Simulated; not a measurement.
A crystal relaxed with r2SCAN has space group I-42m (No. 121) and a = 4.121 Å, c = 8.087 Å.

```tsv
atom	site	x	y	z
N	4d	0.5000	0.0000	0.2500
Xx	8i	0.2950	0.7050	0.1390
N	2b	0.5000	0.5000	0.0000
Sb	2a	0.0000	0.0000	0.0000
```

The r2SCAN gap is indirect, 0.80 eV (Γ–X (0.69 of the way from Γ) to Γ), below the direct gap of 0.83 eV at Γ. The HSE06 gap is indirect, 1.44 eV (Γ–X (0.69 of the way from Γ) to Γ), below the direct gap of 1.49 eV at Γ. Meshes: r2SCAN 8×8×8, HSE06 6×6×6.

Task: Which element is Xx?
A. B
B. Al
C. In
D. Ga

Result: A. Xx is B: an ordered 8-atom cell of B4SbN3 on the zincblende lattice (I-42m). Around N lie 4 B at 1.73 Å; around B lie 3 N at 1.64–1.73 Å and 1 Sb at 2.05 Å; around N lie 4 B at 1.64 Å; around Sb lie 4 B at 2.05 Å.

All values are calculated for a non-magnetic cell, which may be hypothetical.

Spin-orbit coupling is left out, which matters wherever the heavy atoms make up the band edges.

Where an edge lies off the special points, it is a point of the mesh or the k point where a search put PBE's edge or least direct gap, reused for the other functionals, whose own edges may lie a little apart.

Timing: 6 timed runs behind this (inputs of 8 atoms) took 11 s to 6.1 min of wall time each (median 59 s), on 4 threads of Intel Xeon at 2.5 GHz (Skylake/Cascade Lake). Of these: PBE band structure, 11 s; HSE06 single point, 5.9 min. This isn't a like-for-like benchmark. The hosts were shared with other jobs. The program was a development build.
